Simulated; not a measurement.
Level of theory: DFT PBE, scalar-relativistic, plane waves, PAW. Settings: cutoff 420 eV, Γ-centred meshes spaced at most about 0.3 Å⁻¹, and about 0.25 Å⁻¹ or finer for metals (2π included), Gaussian smearing. Spin is collinear.

All energies are static (0 K, no zero-point motion).

Two relaxed structures of ZrHF3:

1. (parallel moments up to 0.4 μB)

```
Zr H F
1.0
     4.14823    0.00000    0.00000
     0.00000    4.14823    0.00000
     0.00000    0.00000    4.14823
Zr H F
1 1 3
Direct
  0.50000 0.50000 0.50000
  0.00000 0.00000 0.00000
  0.50000 0.50000 0.00000
  0.00000 0.50000 0.50000
  0.50000 0.00000 0.50000
```

2. (parallel moments up to 0.7 μB)

```
Zr H F
1.0
     3.60104    0.00000    0.00000
     0.00000    3.60104    0.00000
     0.00000    0.00000    3.60104
Zr H F
1 1 3
Direct
  0.50000 0.50000 0.50000
  0.00000 0.00000 0.00000
  0.50000 0.00000 0.00000
  0.00000 0.50000 0.00000
  0.00000 0.00000 0.50000
```

**Question.** Which placement of the atoms is lower in energy, and by how much?

**Answer.** Cell 1 is lower, by 0.86 eV/atom. The two share one framework of sites and differ in which element sits where. Cell 1 has the cubic perovskite type, space group Pm-3m (No. 221), 14.3 Å³/atom and no gap on its mesh; cell 2 has the cubic perovskite type, space group Pm-3m (No. 221), 9.3 Å³/atom and no gap. Counting F or H atoms around Zr (for each partner element, those within 1.25 times its shortest distance or 1.15 times the sum of covalent radii, where it is the nearest in units of that sum or under 1.3), cell 1 has Zr 6 and cell 2 has Zr 12. The lower one is the more open, so pressure narrows the difference. In cell 1, Zr is surrounded by 6 F at 2.07 Å; around H lie 12 F at 2.93 Å (long against the sum of covalent radii); F is surrounded by 2 Zr at 2.07 Å, 4 H at 2.93 Å and 8 F at 2.93 Å. In cell 2, Zr has 12 F at 2.55 Å; H is surrounded by 6 F at 1.80 Å (long against the sum of covalent radii); F is surrounded by 2 H at 1.80 Å, 4 Zr at 2.55 Å and 8 F at 2.55 Å. Both come from invented guesses. The lowest form computed isn't among them: it has space group R3m (No. 160), 13.4 Å³/atom and lies 0.43 eV/atom below the best shown.

With hydrogen, zero-point motion can shift such differences by 10 meV/atom or more. Another magnetic order may lie lower.
